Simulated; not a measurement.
Structure search: one Zr2BP candidate

Level of theory: DFT PBE, scalar-relativistic, plane waves, PAW. Cutoff 420 eV, Gaussian smearing, Γ-centred meshes. In-plane cell and atoms relax first on a coarse mesh and then on a finer one. In metals the finer mesh still leaves noise of several meV/atom or more. The steps can't lower the symmetry of their start. No spin polarisation in the relaxation; trial moments died out in a coarse test.

The guess for Zr2BP was made by a generator: Janus sheet modelled on a layer of MnAs, with P on the As sites and Zr on the Mn sites (top face changed P to B).

This is a two-dimensional sheet: the third axis spans vacuum and isn't periodic.

```
CELL_PARAMETERS angstrom
4.85781 0.00000 0.00000
0.00000 4.85781 0.00000
0.00000 0.00000 17.00000
ATOMIC_POSITIONS crystal
Zr 0.50000 0.50000 0.50812
Zr 0.00000 0.00000 0.50812
B 0.00000 0.50000 0.58361
P 0.50000 0.00000 0.41639
```

Formation energies are uncorrected and refer to the elements' standard structures at the same level. The references include black phosphorus.

Q: Describe the relaxed structure.

A: The symmetry stays p4mm (No. 55). The area per atom shrinks by 8.7 %, from 5.9 to 5.4 Å². The shortest distance goes from 2.75 Å (Zr–B) to 2.36 Å (Zr–B). The energy falls by about 0.74 eV/atom (the start's value is from the coarse mesh). The program sets the height of the box itself, so the height of the cell differs between start and end. In-plane cell: a = 4.641 Å, b = 4.641 Å, γ = 90.0°, thickness 1.53 Å between the outermost nuclei. Zr at height 1.11 Å has 2 B at 2.36 Å and 2 P at 2.57 Å; B at height 1.53 Å has 4 Zr at 2.36 Å; P at height 0.00 Å has 4 Zr at 2.57 Å.

```cif
data_structure
_symmetry_space_group_name_H-M 'P 1'
_symmetry_Int_Tables_number 1
_cell_length_a 4.6414
_cell_length_b 4.6414
_cell_length_c 29.4854
_cell_angle_alpha 90.000
_cell_angle_beta 90.000
_cell_angle_gamma 90.000
_cell_volume 635.19
loop_
_atom_site_label
_atom_site_type_symbol
_atom_site_fract_x
_atom_site_fract_y
_atom_site_fract_z
_atom_site_occupancy
Zr1 Zr 0.50000 0.50000 0.29638 1
Zr2 Zr 0.00000 0.00000 0.29638 1
B1 B 0.00000 0.50000 0.31088 1
P1 P 0.50000 0.00000 0.25883 1
```

Q: Give its energy and gap.

A: The formation energy is +0.15 eV/atom. The gap on the 10×10×1 mesh of the 4-atom cell is 0 eV (a metal).

A positive value: parting into the elements would lower its energy.

The last run used Gaussian smearing of 0.10 eV. The reference form of P is held partly by dispersion forces, which this level lacks. A structure relaxed within its symmetry needn't be a true minimum.

Wall time of the runs with 4 atoms in the input, where recorded: PBE single point (2 runs), 9.8 to 37 s each; PBE cell relaxation (2 runs), 90 s to 2.5 min each. They ran on one thread of Arm Neoverse V1. Launch command: `dft run input.yaml --threads 1 --pin off --max-ram 2048MiB --backend cpu --events-out ev --progress --plain --runs-dir out`. The times give a sense of scale, and aren't a controlled comparison. The hosts were shared with other jobs. The program was a development build.
